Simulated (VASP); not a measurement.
The system is Ga2PN.

```
N P Ga
1.0
     3.64717    0.00000    0.00000
    -1.82358    3.15854    0.00000
     0.00000    0.00000    6.05865
N P Ga
1 1 2
Direct
  0.66667 0.33333 0.99387
  0.33333 0.66667 0.50046
  0.66667 0.33333 0.66231
  0.33333 0.66667 0.09335
```

The cell was built by a generator and needn't be a form met in nature.

The cell isn't the ideal one: hydrostatic strain +3.8%.

Base run:

```yaml
Program: VASP 6.6.1
Functional: r2SCAN
Potentials_or_basis: VASP PAW PBE potentials, release 64 (N, P, Ga_d)
Cutoff: 520 eV
k_mesh: 12 × 12 × 4
Occupations: fermi-dirac, width 0.02 eV
Spin: no spin polarisation
```

Its results: band gap on the k mesh none (metal or under the smearing width); pressure -10.0 GPa; largest force 0.058 eV/Å.

**Question.** The run is repeated on the same cell with these changes: functional from r2SCAN to PBE; further incar settings from ALGO = Normal; EDIFF = 1e-06; NBANDS = 26 to ALGO = Fast; EDIFF = 1e-06; NBANDS = 26. What comes out?

**Answer.** Band gap on the k mesh none (metal or under the smearing width); pressure -6.5 GPa; largest force 0.107 eV/Å.

Caveats: the PAW data sets were made with another functional, which shifts forces and pressure a little (some runs).

Wall times with 4 atoms in the input: PBE single point, 1.8 min; r2SCAN single point, 5.5 min. They ran on one MPI rank of Intel Xeon Platinum 8488C (Sapphire Rapids). Launch command: `mpirun -np 1 vasp_std > vasp.out`. Each time covers all that its run computed. The hosts were shared with other jobs.
